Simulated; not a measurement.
Level of theory: DFT PBE, scalar-relativistic, plane waves, PAW. Settings: cutoff 420 eV, Γ-centred meshes spaced at most about 0.3 Å⁻¹, and about 0.25 Å⁻¹ or finer for metals (2π included), Gaussian smearing. No spin polarisation in the final relaxations.

Temperature and zero-point effects are left out. All come from trial cells, and lower structures may exist.

Question: Order these relaxed structures of AlPd2 by energy, lowest first, with the energy over the lowest of them.
A.

```
CELL_PARAMETERS angstrom
4.43811 0.00000 0.00000
-2.21905 3.84351 0.00000
0.00000 0.00000 2.73650
ATOMIC_POSITIONS crystal
Al 0.00000 0.00000 0.00000
Pd 0.66667 0.33333 0.50000
Pd 0.33333 0.66667 0.50000
```

B.

```
CELL_PARAMETERS angstrom
0.00000 3.68059 3.68059
3.68059 0.00000 3.68059
3.68059 3.68059 0.00000
ATOMIC_POSITIONS crystal
Al 0.25000 0.25000 0.25000
Al 0.00000 0.00000 0.00000
Pd 0.62500 0.12500 0.62500
Pd 0.62500 0.62500 0.12500
Pd 0.12500 0.62500 0.62500
Pd 0.62500 0.62500 0.62500
```

C.

```
CELL_PARAMETERS angstrom
5.33891 0.00000 0.00000
0.00000 5.33891 0.00000
0.00000 0.00000 3.94202
ATOMIC_POSITIONS crystal
Al 0.00000 0.00000 0.00000
Al 0.50000 0.50000 0.50000
Pd 0.31229 0.31229 0.00000
Pd 0.18771 0.81229 0.50000
Pd 0.68771 0.68771 0.00000
Pd 0.81229 0.18771 0.50000
```

Answer: A (0 meV/atom), C (218 meV/atom), B (235 meV/atom). Forms: A P6/mmm; C rutile type, P4_2/mnm; B cubic Laves (C15) type, Fd-3m. Counting all near atoms (those within 1.25 times the shortest distance at each site; a plus sign parts nearer from farther groups): A has Al 14, Pd 11; C has Al 6, Pd 3+1; B has Al 16, Pd 6+6.

Cells relaxed within their symmetry can be saddle points. Some types were kept out of the candidates beforehand, so the set may lack a known form.

Timing: 3 of the runs behind this (PBE cell relaxation; inputs of 3 to 6 atoms) took 38 to 83 s of wall time each, on one thread of Intel Xeon Platinum 8259CL (Skylake/Cascade Lake). Launch command: `dft run input.yaml --threads 1 --pin off --max-ram 2560MiB --backend cpu --events-out ev --progress --plain --runs-dir out`. The hosts were shared, and the program was a development build.
